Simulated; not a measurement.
CSnClCl (chair-type functionalised monolayer) at its r2SCAN geometry, run in a PAW code at 4 levels of theory. No spin polarisation. The prototype was imposed, so other structures may be more stable.

The LDA input:
```yaml
crystal:
  lattice:
    - [3.6612432338, 0.0, 0.0]
    - [-1.8306216169, 3.1707296499, 0.0]
    - [0.0, 0.0, 33.252133336]
  atoms:
    - { symbol: C, position: [0.3333333333, 0.6666666667, 0.3098506713] }
    - { symbol: Sn, position: [0.6666666667, 0.3333333333, 0.2903441866] }
    - { symbol: Cl, position: [0.3333333333, 0.6666666667, 0.3645992909] }
    - { symbol: Cl, position: [0.6666666667, 0.3333333333, 0.2207869265] }
  periodic: [true, true, false]
kpoints:
  mp_grid: { grid: [12, 12, 1] }
  band_path:
    path: [[0.0, 0.0, 0.0], [0.5, 0.0, 0.0], [0.3333333333, 0.3333333333, 0.0]]
    npoints: 1
hamiltonian:
  xc: lda
scf:
  occupations: { method: fixed }
  n_extra_bands: 5
output:
  forces: true
  stress: true
  eigenvalues: true
```

Main results, then, where recorded, the levels near the gap in eV from the Fermi energy (columns number the bands from 0), one row a point of the path (Γ, M, K):
```
Crystal: 4 atoms, lattice volume = 386.018 Å³
Symmetry: 6 space group operations
Space group: P3m1 (ITA 156)
```
```
Basis set: ecut = 420 eV, 7467 PW (Γ)
k-points: 19 of 144 (time reversal used)
SCF converged after 8 iterations
Free energy (F): -8210.186892 eV
Fermi energy:    -6.247677 eV
--- Forces (eV/Å), atoms counted from 1 ---
  atom   1  C       0.00000      0.00000      0.29329
  atom   2  Sn      0.00000      0.00000    -0.08138
  atom   3  Cl      0.00000      0.00000    -0.41107
  atom   4  Cl      0.00000      0.00000      0.19769
--- 2D stress c σ (N/m, compression-positive) ---
       -1.899939       0.000000       0.000000
        0.000000      -1.899939       0.000000
        0.000000       0.000000       0.000000
  P = ½ c Tr σ = -1.8999 N/m
```
```tsv
band_11	band_12	band_13	band_14	band_15	band_16	band_17	band_18
-3.056	-1.156	-1.156	0.000	0.000	0.915	2.410	4.846
-3.914	-2.898	-2.479	-1.683	-0.814	2.161	3.818	4.020
-4.095	-2.869	-2.355	-2.158	-1.874	3.910	3.938	5.047
```

With LDA the gap is 0.91 eV and direct, at Γ.

Question: Another run on the same cell gave
```
Basis set: ecut = 500 eV, 9841 PW (Γ)
k-points: 19 of 144 (time reversal used)
SCF converged after 8 iterations
Free energy (F): -8457.560796 eV
Fermi energy:    -6.294342 eV
--- Forces (eV/Å), atoms counted from 1 ---
  atom   1  C       0.00000      0.00000    -0.00369
  atom   2  Sn      0.00000      0.00000      0.00472
  atom   3  Cl      0.00000      0.00000      0.00192
  atom   4  Cl      0.00000      0.00000    -0.00290
--- 2D stress c σ (N/m, compression-positive) ---
       -0.004731       0.000000       0.000000
        0.000000      -0.004731       0.000000
        0.000000       0.000000       0.000000
  P = ½ c Tr σ = -0.0047 N/m
```
```tsv
band_11	band_12	band_13	band_14	band_15	band_16	band_17	band_18
-3.232	-1.357	-1.357	0.000	0.000	1.256	2.914	5.496
-4.082	-3.076	-2.594	-1.864	-0.890	2.568	4.342	4.566
-4.246	-3.007	-2.539	-2.263	-1.985	4.373	4.525	5.584
```
Which level of theory and mesh gave it?

Answer: It is r2SCAN, on 12×12×1; the blocks that differ from the first input, but for the band path:
```yaml
hamiltonian:
  xc: r2scan
```
With r2SCAN the gap is 1.26 eV and direct, at Γ. The mean stress is close to zero (0.00 N/m).

r2SCANh. Against the first input these blocks differ (the band path and keys that only write files left aside):
```yaml
kpoints:
  mp_grid: { grid: [6, 6, 1] }
hamiltonian:
  xc: r2scanh
```

```
Basis set: ecut = 500 eV, 9841 PW (Γ)
k-points: 7 of 36 (time reversal used)
Exchange kernel: α = 0.1000, full range, Wigner–Seitz truncation, v(0) = 19394.1935 eV·Å³, q-mesh 6×6×1
hybrid outer 1: dexx = +5.277e-4 eV, tail = 4.31e-7 eV
hybrid outer 2: dexx = +2.630e-9 eV, tail = 6.59e-9 eV, Δε = 3.61e-4 eV, ΔF = 9.60e-4 eV/Å
hybrid SCF converged: 2 outer / 9 inner (+5 warm-up)
Free energy (F): -8457.265225 eV
Fermi energy:    -6.675756 eV
--- Forces (eV/Å), atoms counted from 1 ---
  atom   1  C       0.00000      0.00000    -0.00958
  atom   2  Sn      0.00000      0.00000      0.00604
  atom   3  Cl      0.00000      0.00000    -0.10718
  atom   4  Cl      0.00000      0.00000      0.11077
--- 2D stress c σ (N/m, compression-positive) ---
       -0.511446       0.000000       0.000000
        0.000000      -0.511446       0.000000
        0.000000       0.000000       0.000000
  P = ½ c Tr σ = -0.5114 N/m
```
```tsv
band_11	band_12	band_13	band_14	band_15	band_16	band_17	band_18
-3.362	-1.486	-1.486	0.000	0.000	1.869	3.569	6.062
-4.226	-3.242	-2.704	-2.007	-0.951	3.189	5.056	5.268
-4.399	-3.180	-2.701	-2.362	-2.103	5.137	5.255	6.240
```

r2SCANh gives a direct gap of 1.87 eV at Γ. With the atoms held, the mean in-plane stress is -0.5 N/m (compression positive). (The program warns that its thresholds are loose for a hybrid's stress.)

Question: In the first input these blocks are replaced (the band path and keys that only write files left aside):
```yaml
kpoints:
  mp_grid: { grid: [6, 6, 1] }
hamiltonian:
  xc: pbe0
```
What comes out?

Answer:
```
Basis set: ecut = 420 eV, 7467 PW (Γ)
k-points: 7 of 36 (time reversal used)
hybrid outer 1: dexx = +1.487e-2 eV, tail = 4.24e-5 eV
hybrid outer 2: dexx = +9.402e-7 eV, tail = 1.83e-8 eV, Δε = 2.25e-3 eV, ΔF = 7.22e-3 eV/Å
hybrid SCF converged: 2 outer / 14 inner (+5 warm-up)
Free energy (F): -8439.074192 eV
Fermi energy:    -7.109048 eV
--- Forces (eV/Å), atoms counted from 1 ---
  atom   1  C       0.00000      0.00000      0.10659
  atom   2  Sn      0.00000      0.00000    -0.00232
  atom   3  Cl      0.00000      0.00000    -0.22674
  atom   4  Cl      0.00000      0.00000      0.12252
--- 2D stress c σ (N/m, compression-positive) ---
       -0.445146       0.000000       0.000000
        0.000000      -0.445146       0.000000
        0.000000       0.000000       0.000000
  P = ½ c Tr σ = -0.4451 N/m
```
```tsv
band_11	band_12	band_13	band_14	band_15	band_16	band_17	band_18
-3.436	-1.564	-1.564	0.000	0.000	2.699	4.351	6.476
-4.305	-3.341	-2.758	-2.099	-0.991	3.991	5.886	6.121
-4.488	-3.306	-2.800	-2.413	-2.186	6.075	6.103	7.007
```
PBE0 gives a direct gap of 2.70 eV at Γ. The mean stress, -0.4 N/m, is small, and the program warns that its thresholds are loose for a hybrid's stress.

The hybrids run on coarser meshes, which limits their stresses and small splittings of levels.

Totals of different functionals can't be compared.

No spin-orbit coupling is included; it can move band edges with weight on the heavy atoms by tenths of an eV.

The meshes of the hybrids are coarse, so their gaps aren't converged to the digits shown.

Wall-clock times with 4 atoms in the input: LDA single point, 10 s; PBE band structure, 15 s; r2SCAN single point, 24 s; PBE relaxation, 52 s; r2SCAN relaxation, 74 s; PBE0 single point, 3.8 min; r2SCANh single point, 5.5 min. They ran on 4 threads of Arm Neoverse N1. Launch command: `dft run input.yaml --threads 4 --pin off --max-ram 5529MiB --backend cpu --events-out ev --progress --plain --runs-dir out`. The times give a sense of scale, and aren't a controlled comparison. The hosts were shared, and the program was a development build.
